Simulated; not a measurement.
**Zr2TiC3 and its competing phases**

These are results of DFT PBE, scalar-relativistic, plane waves, PAW, not measurements. Settings: cutoff 420 eV, Γ-centred meshes spaced at most about 0.3 Å⁻¹, and about 0.25 Å⁻¹ or finer for metals (2π included), Gaussian smearing. No spin polarisation.

The zero of energy is the elements' standard structures at the same level; no fitted shifts are applied.

These are static total energies at zero pressure. The reference form of C is held partly by dispersion forces, which this level lacks.

The competitors are the elements and 10 reference phases of this chemical system (from databases or known types, among them Ti2C, Ti3C2, Ti8C5, TiC, Zr10C9, ZrC, ZrTi, ZrTi2), relaxed at the same level; other known phases may be missing.

The candidate was reached from: Zr and Ti ordered on rock salt sites.

```cif
data_structure
_symmetry_space_group_name_H-M 'I4/mmm'
_symmetry_Int_Tables_number 139
_cell_length_a 3.2617
_cell_length_b 3.2617
_cell_length_c 13.7516
_cell_angle_alpha 90.000
_cell_angle_beta 90.000
_cell_angle_gamma 90.000
_cell_volume 146.30
loop_
_atom_site_label
_atom_site_type_symbol
_atom_site_symmetry_multiplicity
_atom_site_Wyckoff_symbol
_atom_site_fract_x
_atom_site_fract_y
_atom_site_fract_z
_atom_site_occupancy
Zr1 Zr 4 e 0.50000 0.50000 0.33654 1
Ti1 Ti 2 b 0.50000 0.50000 0.00000 1
C1 C 4 e 0.50000 0.50000 0.16124 1
C2 C 2 a 0.00000 0.00000 0.00000 1
```

Question: Is it stable, and against what?

Answer: Not stable. Its formation energy is -0.779 eV/atom. The lowest competing mixture at this composition is this:

```json
{"phase": "TiC", "space group": "Fm-3m (No. 225)", "source": "textbook type", "share of atoms": "0.3333", "ΔE_f (eV/atom)": "-0.831"}
{"phase": "ZrC", "space group": "Fm-3m (No. 225)", "source": "textbook type", "share of atoms": "0.6667", "ΔE_f (eV/atom)": "-0.858"}
```

The mixture lies at -0.849 eV/atom, and the candidate lies 70 meV/atom above it. The candidate matches no cell in the subsets of the Crystallography Open Database and the Materials Project at hand. It is metastable at best. Whether it is a true minimum wasn't tested by phonons.
